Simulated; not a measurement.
# GdRh5 with ecutwfc, scf.max_iter changed

All numbers are calculated (PBE, collinear spin, no spin-orbit coupling; PAW set soft_2, 420 eV, k-mesh 9×9×8), not measured. These are the settings of the reference run.

Cell:

```cif
data_structure
_symmetry_space_group_name_H-M 'P 1'
_symmetry_Int_Tables_number 1
_cell_length_a 5.2365
_cell_length_b 5.2365
_cell_length_c 4.3260
_cell_angle_alpha 90.000
_cell_angle_beta 90.000
_cell_angle_gamma 120.000
_cell_volume 102.73
loop_
_atom_site_label
_atom_site_type_symbol
_atom_site_fract_x
_atom_site_fract_y
_atom_site_fract_z
_atom_site_occupancy
Gd1 Gd 0.00000 0.00000 0.00000 1
Rh1 Rh 0.33333 0.66667 0.00000 1
Rh2 Rh 0.66667 0.33333 0.00000 1
Rh3 Rh 0.50000 0.00000 0.50000 1
Rh4 Rh 0.50000 0.50000 0.50000 1
Rh5 Rh 0.00000 0.50000 0.50000 1
```

The reference run of this cell is solved again as a single point with these keys changed:

| key | reference run | changed run |
| --- | --- | --- |
| ecutwfc | not typed | 0.3 |
| scf.max_iter | not typed | 80 |

**Question.** Does this change matter?

**Answer.** It is refused before the calculation starts. Message: Error: YAML parse error: error: line 29 column 1: unknown field `ecutwfc`, expected one of crystal, accuracy, basis, kpoints, hamiltonian, magnetization, projection, total_charge, correlation, batch, efield, external_charges, scf, relax, neb, saddle, md, ramp, phonons, dielectric, real_time, elastic, magnetic_configurations, gw, evaluate, workflow, output, checkpoint, execution
  --> <input>:29:1
